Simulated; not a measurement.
These are results of DFT PBE, scalar-relativistic, plane waves, PAW, and for the lanthanide a 4f-in-core norm-conserving potential, not measurements. All cells share a 660 eV cutoff and Γ-centred k meshes spaced at most about 0.3 Å⁻¹ (about 0.25 or finer for metals, 2π included). No spin polarisation.

These are static total energies at zero pressure.

Question: Order these relaxed structures of NdGa2 by energy, lowest first, with the energy over the lowest of them.
A.

```cif
data_structure
_symmetry_space_group_name_H-M 'Fd-3m:1'
_symmetry_Int_Tables_number 227
_cell_length_a 7.9605
_cell_length_b 7.9605
_cell_length_c 7.9605
_cell_angle_alpha 90.000
_cell_angle_beta 90.000
_cell_angle_gamma 90.000
_cell_volume 504.46
loop_
_atom_site_label
_atom_site_type_symbol
_atom_site_symmetry_multiplicity
_atom_site_Wyckoff_symbol
_atom_site_fract_x
_atom_site_fract_y
_atom_site_fract_z
_atom_site_occupancy
Nd1 Nd 8 b 0.00000 0.00000 0.50000 1
Ga1 Ga 16 c 0.12500 0.12500 0.12500 1
```

B.

```cif
data_structure
_symmetry_space_group_name_H-M 'P6/mmm'
_symmetry_Int_Tables_number 191
_cell_length_a 4.2782
_cell_length_b 4.2782
_cell_length_c 4.2742
_cell_angle_alpha 90.000
_cell_angle_beta 90.000
_cell_angle_gamma 120.000
_cell_volume 67.75
loop_
_atom_site_label
_atom_site_type_symbol
_atom_site_symmetry_multiplicity
_atom_site_Wyckoff_symbol
_atom_site_fract_x
_atom_site_fract_y
_atom_site_fract_z
_atom_site_occupancy
Nd1 Nd 1 a 0.00000 0.00000 0.00000 1
Ga1 Ga 2 d 0.33333 0.66667 0.50000 1
```

Answer: B (0 meV/atom), A (122 meV/atom). Forms: B AlB2 type, P6/mmm; A cubic Laves (C15) type, Fd-3m. Counting all near atoms (those within 1.25 times the shortest distance at each site; a plus sign parts nearer from farther groups): B has Nd 12, Ga 3; A has Nd 16, Ga 6+6. Origin: A, invented; B, reached from a cell as deposited in COD, among other starts.

Cells relaxed within their symmetry can be saddle points. Some structure types and database cells were kept out of the candidates from the start, so a known form may be missing.

The lanthanide is trivalent by construction, without f bands, f moments or other valences.
